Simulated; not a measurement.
# F started on a N site in wurtzite GaN, 96 atoms, charge +2

All numbers come from an electronic-structure code (PAW, plane waves, no spin–orbit coupling) at the single k point (¼, ¼, ¼) without its symmetry partners. The atoms were relaxed with PBEsol in a fixed cell; other functionals are single points on those atoms unless said otherwise. The valence top and gap of the host come from its small cell on a dense mesh, with the band extrema sought between the mesh points, lined up by the mean potential, PBEsol gap 1.87 eV, HSE06 gap 3.19 eV, r²SCAN gap 2.35 eV. The charge correction uses an assumed dielectric constant of 9.5.

Cell: a = 9.548 Å, b = 11.025 Å, c = 10.371 Å, α = 90.00°, β = 90.00°, γ = 90.00°.

Nearest atoms after relaxation, from the placed atom (for vacancies from the middle of the vacant sites): Ga at 2.19 Å, Ga at 2.19 Å, Ga at 2.21 Å, Ga at 2.26 Å, N at 3.17 Å, N at 3.17 Å, N at 3.18 Å, N at 3.18 Å.

Chemical potentials μ are those of reference phases of the elements at zero temperature by the same functional (the usual solids, diamond for C, grey Sn, and the molecules H2, N2, O2, F2, Cl2, Br2 and S8).

```tsv
functional	E(defect) − E(host) − Σ nμ + q·E_VBM (eV)	monopole (eV)	alignment (eV)	formation energy at E_F = VBM (eV)	moment (μB)	wall time, shared host
PBEsol	-3.78	0.83	-0.18	-3.13	0 (no spin)	18 s on NVIDIA H100 (relaxation)
HSE06	-5.40	0.83	-0.15	-4.72	0 (no spin)	81 s on NVIDIA H100
r²SCAN	-4.25	0.83	-0.17	-3.59	0 (no spin)	9.9 s on NVIDIA H100
```

HSE06 one-electron levels near the gap (the ten most localised at most), from the host's valence top, not corrected for the charge's images:

```csv
level (eV),spin,filling,atoms sharing it,element of the atom with most weight
-0.18,both,2.00,52.3,spread
-0.09,both,2.00,52.4,spread
```

r²SCAN one-electron levels near the gap (the ten most localised at most), from the host's valence top, not corrected for the charge's images:

```csv
level (eV),spin,filling,atoms sharing it,element of the atom with most weight
-0.16,both,2.00,53.1,spread
-0.07,both,2.00,52.6,spread
```

All elements are taken at their own reference at once; growth conditions shift these energies, within the limits that competing phases set.

One k point and a cell of this size can leave errors of several tenths of an eV in such numbers.
